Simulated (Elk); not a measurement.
# A metal with nuclear charge 39.72 (Y–Zr)

In a virtual crystal each site holds one averaged atom with a fractional nuclear charge, a model of a random alloy or of doping without local disorder.

Elk 11.2.3 (with local patches), all-electron APW+lo, PBEsol, scalar-relativistic bands, R·Kmax = 7.5, lmax = 8, energies extrapolated to zero smearing, Fermi–Dirac smearing of 0.082 eV, spheres of 2.60 bohr, meshes bcc 14×14×14, fcc 14×14×14, hcp 13×13×7; all structures at 26.07 Å³/atom, hcp at c/a = 1.62. For eight real non-magnetic metals such differences agreed with a second LAPW code within 2 meV/atom on the same meshes, but the meshes themselves leave up to 10 meV/atom. N(EF) comes from the interpolated density of states. The volume was set, not relaxed.

**Question.** Which structure is lowest at this volume?

**Answer.** hcp, 55 meV/atom below fcc:

```json
{"structure": "bcc", "E − E(bcc, no spin) (meV/atom)": "0.0", "N(EF), interpolated DOS (states/eV/atom)": "2.23"}
{"structure": "fcc", "E − E(bcc, no spin) (meV/atom)": "-110.2", "N(EF), interpolated DOS (states/eV/atom)": "1.59"}
{"structure": "hcp", "E − E(bcc, no spin) (meV/atom)": "-164.7", "N(EF), interpolated DOS (states/eV/atom)": "1.04"}
```

Timing: 3 timed runs behind this took 17 to 36 s of wall time each, on one thread of Arm Neoverse N1. Launch command: `OMP_NUM_THREADS=1 elk`. The hosts were shared, so the times are rough.
